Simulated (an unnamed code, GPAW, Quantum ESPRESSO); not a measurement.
# Photoemission of a SiC sheet with a substitutional Pt in every 6 sites, part 3 of 10

Wanted: the XPS lines and the band structure of a SiC sheet with a substitutional Pt in every 6 sites. Spin–orbit coupling is left out of the bands throughout.

unnamed code, Quantum ESPRESSO 7.5 and GPAW 26.7.0; DFT, PBE, plane-wave PAW, default files, scalar-relativistic (the session's first sound run).

So far, gap on the k-mesh (eV): step 2 (the plain sheet) 2.55.

### Step 4. Bands, DOS and potential

The main run: bands along the zone's path, the projected DOS and the planar potential. The cell holds 3 small cells, so the bands are unfolded.

Input file input.yaml:

```yaml
crystal:
  lattice:
    - [4.6425, 2.6803486247, 0.0]
    - [-4.6425, 2.6803486247, 0.0]
    - [0.0, 0.0, 14.6017260665]
  atoms:
    - { symbol: Pt, position: [0.6780347317, 0.6764451649, 0.5730187899], spin: 0.3 }
    - { symbol: Si, position: [0.3065714443, 0.3051963594, 0.4996744646], spin: 0.3 }
    - { symbol: C, position: [0.3406839033, -0.0002350234, 0.4643561712] }
    - { symbol: C, position: [1.0013402067, 0.3396535467, 0.4643240154] }
    - { symbol: Si, position: [0.676746366, 0.9919904213, 0.4641653045], spin: 0.3 }
    - { symbol: Si, position: [0.9922305571, 0.6754645311, 0.4631051955], spin: 0.3 }
magnetization:
  spin_polarized: true
kpoints:
  mp_grid: { grid: [12, 12, 1] }
scf:
  occupations: { method: fermi_dirac, width: 0.03 }
  n_extra_bands: 9
hamiltonian:
  xc: pbe
  pseudopotentials: { kind: paw }
output:
  forces: true
  write_potential: true
  volumetric_format: []
  efg: { contact_densities: true }
  dos:
    projected: true
    de: 0.05
    e_range: [-30, 12]
    method: { smearing: { sigma: 0.15, scheme: gaussian } }
  eigenstates:
    kpoints:
      - [0.0, 0.0, 0.0]
      - [-0.05, 0.0, 0.0]
      - [-0.1, 0.0, 0.0]
      - [-0.15, 0.0, 0.0]
      - [-0.2, 0.0, 0.0]
      - [-0.25, 0.0, 0.0]
      # [... 39 more points ...]
      - [0.0, -0.1, 0.0]
      - [0.0, -0.05, 0.0]
    e_range: [-10.0, 5.0]
    unfold: { supercell_matrix: [[2, 1, 0], [-1, 1, 0], [0, 0, 1]] }
efield:
  axis: 3
  dipole_correction: true
```

Run with:

```sh
dft run input.yaml --threads 8 --pin off --max-ram 22528MiB --backend cpu --events-out ev --progress --plain --runs-dir out
```

Numbers of over 12 decimals in the logs are rounded to 6 here.

Output:

```text
[...]
Pt: output.efg is read without spin–orbit coupling, which moves field gradients at and beside such atoms by some per cent and up to a factor of two; PAW files take it under magnetization.noncollinear and magnetization.spin_orbit
[...]
Crystal: 6 atoms, lattice volume = 363.394 Å³
Basis set: ecut = 420 eV, 7027 PW (Γ), exchange–correlation on 72×72×200 points (8 copies of the dense FFT grid, shifted against one another)
Bands: 28, of which v1, the nominal top of the filled ones, is band 19 counted from 1 (18 counted from 0)
Symmetry: 1 space group operations
k-points: 74 of 144 (time reversal used)
[...]
Starting moments: Σ|m| = 1.2 μB on 4 of 6 sites
[...]
SCF iter   1: F=—  HF=-14931.760045 eV  |F-HF|=—  |Δ(HF+E_count)|=         —  Δρ=3.51e-2 (↑3.51e-2 ↓3.45e-2)  dr2=3.05e1  dr2_m=5.16e-2  M=0.115 μB ∫|m|=0.139 μB  β_m=0.33  ethr=3.10e-3  p=0.000 e·Å  D=9.95e-8 V/Å  ΔV_dip=-0.00 eV  dr2_dipole=5.44e-1  V_vac-E_F(+/−)=5.45/5.45 eV  ⟨swp⟩=9.4  Hψ=26002  notcnv=0
[...]
SCF iter  15: F=-14928.626816 eV  HF=-14928.626816 eV  |F-HF|=1.64e-11  |Δ(HF+E_count)|=  2.46e-10  Δρ=8.36e-8 (↑8.05e-8 ↓8.36e-8)  dr2=4.37e-11  dr2_m=1.93e-11  M=-0.000 μB ∫|m|=0.000 μB  ethr=1.00e-12  p=0.039 e·Å  D=1.94e-2 V/Å  ΔV_dip=-0.28 eV  dr2_dipole=9.82e-12  V_vac-E_F(+/−)=4.11/4.40 eV  ⟨swp⟩=8.0  Hψ=21847  notcnv=0
SCF 1 converged in 15 iterations: F = -14928.626816 eV  dr2 = 4.37e-11
[...]
efield: sawtooth ramp at fractional position 0.9681 (kept from the solve that this one continues, or follows in the run), width 0.1000; the density the first Hamiltonian is built on has a dipole p = 0.039 e·Å; the dipole correction subtracts the counter field D = 1.94e-2 V/Å, which shifts the + side's vacuum level by -0.28 eV against the − side's; the planar-averaged density in the ramp window peaks in size at 6.8e-6 e/Å³
SCF converged after 15 iterations
Magnetization: -0.0000 μB (19.0000 up, 19.0000 down)
Absolute magnetization: 0.0000 μB (∫|ρ↑−ρ↓|, with the PAW one-centre terms)
[...]
Per-site moments (μB) at R_I (Å): [(-4.139452720438004e-7, 0.932463), (8.577535009564002e-8, 0.747028), (4.3241661954459747e-7, 0.745301), (-4.954817738304683e-10, 0.744589), (-1.0766328590412766e-6, 0.744589), (1.2436821740207862e-6, 0.745301)]
Free energy (F): -14928.626816 eV
[...]
Internal energy: -14928.625141 eV  (E = F + TS)
E sigma→0 (E₀):  -14928.625978 eV
Entropy (-TS):   -0.001674 eV (-0.279 meV/atom)
Fermi energy:    -0.700828 eV
Dipole field:    D = 0.019440 V/Å  (p = 0.039040 e·Å, saw-weighted, corrected)
Work function:   Φ+ = 4.1114 eV   Φ− = 4.3954 eV
[...]
--- Forces (eV/Å), atoms counted from 1 ---
  atom   1  Pt     0.00812918    -0.01091211     0.02333589
  atom   2  Si    -0.00265341     0.02561080     0.00110128
  atom   3  C      0.01369059     0.00365894     0.00268596
  atom   4  C     -0.02674825     0.00078819     0.00199443
  atom   5  Si    -0.00395556    -0.00911892    -0.01958956
  atom   6  Si     0.01153758    -0.01002620    -0.00952201
  max |Σ_I F_I| component: 5.98e-6 eV/Å
[...]
atom   1  Pt V_zz =   -28.524265   η = 0.1998   by run symmetry: allowed
            electrostatic potential = -16099.568481 V   contact ρ = 12084796.947660 e/Å³   contact ρ_s (e/Å³): all electrons -0.000201, valence -0.000193
  atom   2  Si V_zz =    +9.666420   η = 0.4330   by run symmetry: allowed
[...]
atom   3  C  V_zz =    +1.051883   η = 0.3005   by run symmetry: allowed
[...]
atom   4  C  V_zz =    +1.057333   η = 0.2807   by run symmetry: allowed
[...]
atom   5  Si V_zz =    -5.059827   η = 0.9591   by run symmetry: allowed
[...]
atom   6  Si V_zz =    -4.897593   η = 0.9681   by run symmetry: allowed
[...]
--- Band table (eV; the first three rows and the last of 148) ---
  k-point 0 ↑: bands = [... 15 lower, -3.9574, -3.3883, -1.9109, -0.7472, 0.2474, 0.5585, 0.6964, 0.8866, ... 5 higher]
  k-point 1 ↑: bands = [... 15 lower, -3.9658, -3.3674, -1.9508, -0.8002, 0.0051, 0.6321, 0.6905, 0.8569, ... 5 higher]
  k-point 2 ↑: bands = [... 15 lower, -3.9971, -3.3235, -2.0749, -1.0132, -0.2392, 0.5003, 0.7353, 0.7911, ... 5 higher]
  k-point 73 ↓: bands = [... 15 lower, -4.0509, -3.3307, -2.8573, -1.3455, -0.6330, -0.1050, 0.7171, 2.1675, ... 5 higher]
```

Wall time 44 s (8 threads of Arm Neoverse V2, shared host); peak memory 1.6 GiB.

This step gave:

* free energy: -14928.6268 eV
* energy at zero smearing: -14928.6260 eV
* smearing term TS: 0.001674 eV
* Fermi energy: -0.7008 eV
* gap on the k-mesh: 0.1142 eV
* share of occupied states in no projected shell: 0.0122 of the occupied states in the window
* ionisation potential, upper face: 4.158 eV
* upper vacuum level less the lowest empty level (Kohn–Sham affinity): 4.043 eV
* ionisation potential, lower face: 4.442 eV

A(k,E), total, spin up over k along the path and E. Zero: valence-band maximum.

Ten even steps from '_' (0.02 eV⁻¹) to '@' (1.67 eV⁻¹), each cell a mean:
```
::::..........--##%%%%@@@@@@@@@@##++++==----------..__....::
................::--==******++==--::............________....
..........::::::..::--======--::....----::........______....
__________::::::..____....________..::====::......__________
--::::::::......----------::::--==--::..::--::......::--==--
++====--::::::::--==++++****++==::::::::::::====++++++++==++
..::::::::::----------::::::----::::::::::::--==----::::::..
..::::............::::------::::::..________..::::::::::....
................::..__________....::......::--------::......
::::--::::::::......__________....____......::::::::::::::::
____..................................::----............____
::::::------::::--====++++++==------====::........::::::::::
--------==++************++************++++==----====--------
==========++##%%##**++++++++++**####**++****####**==========
....::--==******++====------======**##**++++++++++==--::....
..::--++==::....::::::::::::::----::..::....____..::==--::..
==++--..::--::::..__..::..::....____....____..........::====
==::::--::______........::............----__________..::--==
......__________________________________::--__________......
====--....________________________________..--::::::------==
::::::::::........__________________________..==++++==--::::
__________________________________________::--::::..________
```
Columns: k along the path (Å⁻¹) from 0 to 3.20; rows upwards: E (eV) from -9.65 to 4.75.

A(k,E), total, spin dn over k along the path and E. Zero: valence-band maximum.

Ten even steps from '0' (0.02 eV⁻¹) to '9' (1.67 eV⁻¹), each cell a mean:
```
221111137889999975543333310112
111111112346665432111111000011
111112221234443211332111100011
000002221001100001244211100000
322221113333322343212321112343
544322223455665422222244555545
122222333332223322222234332221
122111111223332221000012222211
111111112100000112111233332111
223222211100000110011122222222
001111111111111111123311111100
222333223445554333442111122222
333345666666566666655433443333
444445787655555677656677644444
112346665443334446765555543211
123542112222222332121100124321
453123221012121100110011111244
422320001111211111133000001234
111000000000000000002300000111
443110000000000000000132223334
222221111000000000000014554322
000000000000000000000232210000
```
Columns: k along the path (Å⁻¹) from 0 to 3.20; rows upwards: E (eV) from -9.65 to 4.75.

Peaks of A(k,E) at the labelled points: for each region the eleven nearest the zero at most, each over 6 % of that point's highest, less those above the energy where the solved bands run out; weight and spread sum the levels within three half widths or 0.3 eV, so near peaks share levels. Peaks of the spectral function:

```
point  weight on  E (eV)  A (1/eV)  weight near the peak  rms spread of levels (eV)
    K      total   -5.09     0.836                 0.384                          0
    K      total   -4.05     1.922                   1.2                      0.064
    K      total   -3.25     1.939                 1.123                      0.044
    K      total   -2.65      0.97                 0.981                      0.283
    K      total   -1.15     1.659                 0.983                          0
    K      total    0.01     0.867                 0.435                          0
    K      total    1.05     1.816                 2.707                      0.251
    K      total    1.47      2.45                 2.707                      0.251
    K      total    3.23     0.762                 0.403                          0
    K      total    4.03     0.707                 0.937                      0.222
    K      total    4.39     0.979                 0.937                      0.222
    Γ      total   -8.35     0.513                 0.335                      0.084
    Γ      total   -6.47     1.058                 1.011                      0.245
    Γ      total   -5.09     2.148                 1.232                          0
    Γ      total   -4.05     2.603                 1.601                      0.064
    Γ      total   -3.25     3.037                 1.753                      0.044
    Γ      total   -2.65     2.176                 2.039                      0.283
    Γ      total    0.01     1.951                  1.13                          0
    Γ      total    1.37     3.039                 2.587                      0.188
    Γ      total    3.23     2.228                 1.194                          0
    Γ      total    4.01     3.251                 4.127                      0.235
    Γ      total    4.41     3.875                 4.127                      0.235
    M      total   -4.49     2.162                 2.932                        0.3
    M      total   -4.07     2.826                 2.737                      0.235
    M      total   -3.21     1.124                 0.609                      0.098
    M      total   -1.69     1.251                 0.683                          0
    M      total   -0.73     1.824                 1.037                          0
    M      total    0.27     1.764                 1.523                      0.232
    M      total    0.73     1.548                 2.787                       0.43
    M      total    1.23     2.258                 1.892                      0.243
    M      total    2.45      0.62                 0.293                          0
    M      total    3.27     0.738                 0.373                          0
    M      total    4.35     2.189                 1.323                          0
```

Edge weights, by row:

```
state (among the solved points)  E (eV)      k1      k2  k3  weight
                    valence top       0       0       0   0   0.565
                    valence top       0  0.3333  0.3333   0   0.217
                    valence top       0  0.6667  0.6667   0   0.217
              conduction bottom    0.14  0.8611  0.6667   0   0.362
              conduction bottom    0.14  0.1944       0   0   0.361
              conduction bottom    0.14  0.5278  0.3333   0   0.277
```

The DOS has structure finer than the step of the table below, so its rows give means over 0.5 eV, whole bins alone (the curve runs from -16.1 to 4.72 eV). Peaks (eV: height): total -4.18: 9.72, -3.28: 8.03, 1.42: 4.53, 4.62: 6.74; Pt 5d -4.18: 5.45, -3.28: 4.50, -2.58: 1.38; C 2p -4.18: 1.98, -3.28: 2.40, -2.58: 1.53, -1.68: 1.42; Si 3p -4.18: 1.78, 0.32: 1.31, 1.42: 2.59, 3.42: 1.30; Si 3s -13.48: 0.718, -9.28: 0.813, -8.18: 0.965, 0.92: 0.858.

* holds the states left over by the projection beside any projected weight of its own. The DOS by E, zero at the valence-band maximum; means over each step; 7 of 8 lines; values in states/eV/cell:

```
E (eV)   total    Pt 5d    C 2p    Si 3p    Si 3s     C 2s    Pt 6s
 -15.0       0        0       0        0        0        0        0
 -14.5  0.0919   9.7e-5  6.7e-4  0.00597   0.0403   0.0405  0.00331
 -14.0    1.42  0.00451  0.0224    0.165    0.557    0.619   0.0364
 -13.5    2.07   0.0158  0.0574    0.408    0.639    0.906   0.0159
 -13.0   0.845  0.00746  0.0328    0.201    0.209    0.383  0.00248
 -12.5    1.73   0.0125  0.0785    0.450    0.342    0.820  0.00728
 -12.0    1.08  0.00726  0.0429    0.319    0.149    0.552  0.00129
 -11.5   0.685  0.00261  0.0164    0.231   0.0440    0.384   1.0e-4
 -11.0  0.0792   1.0e-4  8.6e-4   0.0288  0.00156   0.0472   1.3e-6
 -10.5  8.3e-5        0  2.5e-5   1.2e-5   3.6e-5   1.3e-6   7.6e-6
 -10.0   0.325  0.00270  0.0982   0.0453    0.141  0.00414   0.0290
  -9.5    1.52   0.0302   0.460    0.191    0.664   0.0422    0.119
  -9.0    1.46   0.0597   0.461    0.139    0.657   0.0444   0.0880
  -8.5    1.42    0.109   0.488    0.201    0.522   0.0494   0.0334
  -8.0    2.10    0.200   0.695    0.372    0.645    0.127   0.0382
  -7.5   0.922    0.113   0.288    0.175    0.240   0.0809   0.0153
  -7.0    1.33    0.143   0.303    0.425    0.218    0.109    0.113
  -6.5    2.22    0.392   0.567    0.587    0.369    0.162    0.116
  -6.0    1.66    0.440   0.448    0.459    0.177   0.0780   0.0320
  -5.5    2.14    0.772   0.524    0.660   0.0653   0.0423   0.0465
  -5.0    4.76     2.05    1.07     1.33   0.0908   0.0625   0.0897
  -4.5    5.92     2.97    1.30     1.35   0.0595   0.0496    0.127
  -4.0    6.75     3.80    1.38     1.18   0.0755   0.0411    0.200
  -3.5    5.57     3.13    1.52    0.669   0.0409   0.0511    0.100
  -3.0    3.66     1.73    1.22    0.561   0.0276   0.0116   0.0606
  -2.5    2.61    0.864    1.07    0.517   0.0260   0.0130   0.0795
  -2.0    1.63    0.315   0.883    0.357   0.0182  0.00521   0.0196
  -1.5    1.78    0.238    1.14    0.300   0.0350   0.0109   0.0201
  -1.0    1.95    0.329   0.366    0.834    0.192   0.0236    0.150
  -0.5    1.78    0.268   0.267    0.756    0.188   0.0246    0.208
   0.0    1.72    0.199   0.262    0.536    0.260   0.0790    0.234
   0.5    3.33    0.380   0.482     1.06    0.573    0.171    0.290
   1.0    3.39    0.435   0.428     1.28    0.728   0.0635   0.0771
   1.5    3.93    0.226   0.396     2.24    0.302   0.0363    0.293
   2.0    2.36   0.0758   0.286     1.23   0.0971   0.0173    0.326
   2.5    1.60   0.0339   0.226    0.710   0.0574   0.0238    0.259
   3.0    1.35   0.0319   0.258    0.565   0.0706   0.0266   0.0990
   3.5    2.75   0.0464   0.533     1.00   0.0797   0.0585    0.111
   4.0    1.56   0.0216  0.0882    0.329    0.126    0.150   0.0131
```

This run's widths, added to any smearing of the DOS itself: Gaussian 0.6 eV, Lorentzian 0.2 eV. Intensity against binding energy, zero at the valence-band maximum; values in % of the maximum within 13 eV:

```
binding energy (eV)  21.2 eV  150 eV  1486.7 eV  8047.8 eV
                 -1    0.685    1.06      0.568      0.591
                  0     5.05    11.3       4.45       5.15
                  1     15.9    29.7       11.5       11.9
                  2     25.5    27.9       13.7       13.6
                  3     63.9    60.6       55.3       55.2
                  4     96.3    94.2       96.2       96.3
                  5     61.1    71.5       57.8       57.3
                  6     21.0    33.7       17.7       17.3
                  7     11.6    27.4       9.01       9.02
                  8     14.5    34.1       9.83       9.23
                  9     9.67    26.7       6.89       6.88
                 10     3.17    9.95       2.29       2.36
                 11    0.462    7.85      0.974      0.659
                 12        -    36.3       3.95       2.38
                 13        -    39.3       4.94       3.30
                 14        -    39.5       5.63       4.18
                 15        -    2.23      0.372      0.294
                 16        -   0.693      0.146      0.123
```

Maxima picked by a test of local sharpness, so broad peaks and shoulders can be missing; peaks within 0.45 eV of a curve's cut are left out. Valence peaks, by row:

```
photon energy (eV)  binding energy (eV)  height (% of the maximum within 13 eV)  main shell  its share (%)
              21.2                8.104                                   14.92        C 2p          64.68
              21.2                4.154                                     100       Pt 5d          77.16
              21.2                3.454                                   86.81       Pt 5d          73.19
               150                 13.6                                   53.52        C 2s          63.87
               150                12.45                                   45.87        C 2s          68.18
               150                9.204                                   27.53       Si 3s           53.3
               150                8.154                                   35.26       Si 3s          38.79
               150                6.454                                   37.25       Si 3p          27.83
               150                4.204                                     100       Pt 5d          54.93
               150               0.8036                                   31.05       Si 3p          47.94
              1487                 13.6                                   7.277       Si 3s          49.77
              1487                 12.5                                   5.319        C 2s          48.85
              1487                8.104                                   10.06       Pt 5d          52.06
              1487                4.154                                     100       Pt 5d          97.27
              1487               0.8036                                   12.24       Pt 5d          76.86
              8048                13.65                                   5.186       Si 3s          63.06
              8048                8.104                                   9.443       Pt 5d           55.3
              8048                4.154                                     100       Pt 5d          97.05
              8048               0.8036                                   12.85       Pt 5d          73.04
```

From the valence-band maximum. The planar mean, electrostatic potential by z:

```
z (Å)  planar mean, electrostatic potential (eV)
  0.0                                       4.25
  0.5                                       4.35
  1.0                                       4.44
  1.5                                       4.44
  2.0                                       4.44
  2.5                                       4.44
  3.0                                       4.44
  3.5                                       4.44
  4.0                                       4.42
  4.5                                       4.36
  5.0                                       4.10
  5.5                                       3.04
  6.0                                      -1.00
  6.5                                      -12.5
  7.0                                      -16.6
  7.5                                      -7.99
  8.0                                      -5.38
  8.5                                      -4.31
  9.0                                     -0.268
  9.5                                       3.02
 10.0                                       3.82
 10.5                                       4.06
 11.0                                       4.13
 11.5                                       4.15
 12.0                                       4.15
 12.5                                       4.16
 13.0                                       4.16
 13.5                                       4.16
 14.0                                       4.16
```

(Part 3 of 10 ends here.)

[Logs are printed without paths, hosts, clocks, repeated set-up lines and the standing remarks that a program may print on its own settings, such as how far it seeks lower states.]

[Hosts, paths, dates, database ids (printed as entryN), source tags and the programs' standing remarks are cut or masked in the printed files.]

[Maps of the electrostatic potential energy from the unnamed code leave out the sawtooth potential of an applied field or a dipole correction, so their vacuum need not be flat; work functions include it.]
